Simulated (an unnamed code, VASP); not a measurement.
# One calculation of Cr, two programs

```
CELL_PARAMETERS angstrom
1.41184 0.81513 1.82316
-1.41184 0.81513 1.82316
0.00000 -1.63026 1.82316
ATOMIC_POSITIONS crystal
Cr 0.00000 0.00000 0.00000
```

Alike in both runs: task relaxation of cell and atoms; functional PBE; k mesh 9 × 9 × 9; occupations gaussian, width 0.1 eV; no spin polarisation.

```csv
,VASP,unnamed code
version,VASP 6.6.1,unnamed code
potentials or method,"VASP PAW PBE potentials, release 64 (Cr_pv)","scalar-relativistic, plane waves, PAW"
plane-wave cutoff (eV),600,420
valence electrons in the cell,12,14
```

VASP gave:

```
gap on the k mesh at the Fermi level, each at its own relaxed structure (eV) : none
relaxed volume (Å³/atom)                                                     : 11.88
relaxed cell length with the largest relative difference (Å)                 : 2.426
energy change over the relaxation (meV/atom)                                 : -40
```

Task: Which values does the unnamed code return?

Result: gap on the k mesh at the Fermi level, each at its own relaxed structure (eV): none; relaxed volume (Å³/atom): 11.91; relaxed cell length with the largest relative difference (Å): 2.434; energy change over the relaxation (meV/atom): -39.

A gap of «none» marks a metal or a gap that the smearing closes. The two sets of potentials don't hold the same shells in valence.

Caveats: the run has no spin polarisation. Spin polarisation is off, so any magnetic state and its effect on volume and gap are missing.
